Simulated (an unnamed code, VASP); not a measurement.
**ZnH2: VASP beside the unnamed code**

```
Zn H
1.0
     0.00000    2.55748    2.55748
     2.55748    0.00000    2.55748
     2.55748    2.55748    0.00000
Zn H
1 2
Cartesian
  1.2787 1.2787 1.2787
  0.0000 0.0000 0.0000
  3.8362 3.8362 3.8362
```

Alike in both runs: task relaxation of cell and atoms; functional PBE; k mesh 6 × 6 × 6; occupations gaussian, width 0.1 eV; no spin polarisation.

```csv
,VASP,unnamed code
version,VASP 6.6.1,unnamed code
potentials or method,"VASP PAW PBE potentials, release 64 (Zn, H)","scalar-relativistic, plane waves, PAW"
plane-wave cutoff (eV),600,420
valence electrons in the cell,14,14
```

The unnamed code gave:

```
gap on the k mesh at the Fermi level, each at its own relaxed structure (eV) : none
relaxed volume (Å³/atom)                                                     : 8.03
relaxed cell length with the largest relative difference (Å)                 : 3.241
energy change over the relaxation (meV/atom)                                 : -148
```

Task: Which values does VASP return?

Result: gap on the k mesh at the Fermi level, each at its own relaxed structure (eV): none; relaxed volume (Å³/atom): 8.05; relaxed cell length with the largest relative difference (Å): 3.244; energy change over the relaxation (meV/atom): -147.

A gap of «none» marks a metal or a gap that the smearing closes.

Caveats: the volume moved by over 15 % (VASP).

How long it took:

|  | VASP | unnamed code |
| --- | --- | --- |
| wall time | not given | 3.6 s |
| run on | 1 core | 1 thread |
| processor | Intel Xeon Platinum 8259CL (Skylake/Cascade Lake) | Arm Neoverse V2 |
| launch command | `mpirun -np 1 vasp_std > vasp.out` | `dft run input.yaml --threads 1 --pin off --max-ram 2048MiB --backend cpu --events-out ev --progress --plain --runs-dir out` |

Each time is that of a single run on a shared host, so it is rough. The unnamed code's time covers its whole relaxation, of 5 steps. The unnamed code was a development build. These times show the scale of the cost.
